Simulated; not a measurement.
Method: DFT PBE, scalar-relativistic, plane waves, PAW. Cutoff 420 eV, Γ-centred meshes of about 0.25 Å⁻¹ or finer for metals and 0.3 Å⁻¹ for insulators (2π included), Gaussian smearing. No spin polarisation.

Relaxed structures of Be2CdSe3, with energies over the first row. Coordination counts Se atoms around Be and Cd (those within 1.25 times the shortest such distance or 1.15 times the sum of covalent radii, 1.27 where that leaves under three).

```tsv
#	form	sites	V (Å³/atom)	coordination	ΔE (meV/atom)
1	Cmc2_1	Be 8b; Cd 4a; Se 8b, 4a	20.7	Be 4, Cd 4	0
2	Imm2	Be 4d; Cd 2a; Se 2b, 4d	20.7	Be 4, Cd 4	16
3	P3m1	Be 1b, 1c; Cd 1a; Se 1c, 1a, 1b	21.1	Be 4, Cd 4	86
4	P6_3mc	Be 2b, 2b; Cd 2b; Se 2b, 2b, 2b	21.0	Be 4, Cd 4	90
```

A further structure, relaxed alike:

```cif
data_structure
_symmetry_space_group_name_H-M 'I-4m2'
_symmetry_Int_Tables_number 119
_cell_length_a 3.8311
_cell_length_b 3.8311
_cell_length_c 17.1100
_cell_angle_alpha 90.000
_cell_angle_beta 90.000
_cell_angle_gamma 90.000
_cell_volume 251.13
loop_
_atom_site_label
_atom_site_type_symbol
_atom_site_symmetry_multiplicity
_atom_site_Wyckoff_symbol
_atom_site_fract_x
_atom_site_fract_y
_atom_site_fract_z
_atom_site_occupancy
Be1 Be 4 e 0.00000 0.00000 0.32333 1
Cd1 Cd 2 a 0.00000 0.00000 0.00000 1
Se1 Se 2 d 0.50000 0.00000 0.25000 1
Se2 Se 4 f 0.00000 0.50000 0.10576 1
```

Q: Place it among the others.

A: It falls between rows 2 and 3, 40 meV/atom above row 1, with space group I-4m2 (No. 119) and 20.9 Å³/atom. Counting Se atoms around Be and Cd, this cell and row 1 both have Be 4, Cd 4. Around Be lie 4 Se at 2.27–2.29 Å; Cd has 4 Se at 2.64 Å; Se on a site of symmetry -4m2 has 4 Be at 2.29 Å; Se on a site of symmetry 2mm is surrounded by 2 Be at 2.27 Å and 2 Cd at 2.64 Å.

With atoms moved at random, row 1 and the further cell came back. Row 2, row 3 and row 4 had no clear such test and can be saddle points.

Timing: 5 of the runs behind this (PBE cell relaxation; inputs of 6 to 12 atoms) took 3.4 to 8.3 min of wall time each (median 6 min), on one thread of Arm Neoverse V1. Launch command: `dft run input.yaml --threads 1 --pin off --max-ram 2560MiB --backend cpu --events-out ev --progress --plain --runs-dir out`. The hosts were shared, so the times are rough. The program was a development build.
